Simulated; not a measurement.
Notes on SrGaSnH

```xyz
4
Lattice="4.5114 -0.0049 0.1211 -2.2599 3.9615 -0.0795 0.1402 -0.0254 5.1141" Properties=species:S:1:pos:R:3 pbc="T T T"
Sr    0.0036    0.0264    0.1191
Sn   -0.0294    2.6486    2.1159
H     2.4586    1.2679    4.9608
Ga    2.2477    1.1473    3.0493
```

Single point with r2SCAN, no spin polarisation. Cutoff 500 eV, PAW datasets, 5×5×4 (shifted by 0, 0, 0.5 steps) k mesh, cold filling (width 0.137 eV).

- Charges: Bader charges in e: Sr +1.43, Ga -0.07, Sn -0.77, H -0.59. In the mean Sr gives up most and Sn takes most.
- Formation energy: -0.45 eV an atom against the elements' usual phases (free molecules for gases, crystals otherwise, with no correction for O₂ or N₂), so it is bound against them; other compounds may still compete. Relaxing would lower it.
- Electronic structure: The gap on the k mesh is 0.21 eV; the mesh may miss the band edges, so the true gap of this level can be smaller.
- Stress: The pressure is -1.7 GPa (compression positive), so with the atoms held at these fractions the cell would first shrink; the forces are large, so a full relaxation may end otherwise. The principal stresses -4.5, -0.8, 0.3 GPa differ, so its shape would change too.
- Forces: The largest is on Sn2: 1.38 eV/Å, components (0.17, -1.00, 0.94). It makes 118° with the line to a nearest neighbour, Ga4 at 2.60 Å.

Origin: a strained cell with displaced atoms, so it need not be a known compound. Caveats: an odd or shifted mesh can miss the band edges, so this level's true gap may be smaller; no spin-orbit coupling, which can shift this gap by tenths of an eV; the gap is not wide against the smearing.

Run time, from a saved density: 62 s on 2 threads of Arm Neoverse N1, on a shared host, peak memory 0.69 GiB. The time holds forces, stress, Bader, DOS, ELF.
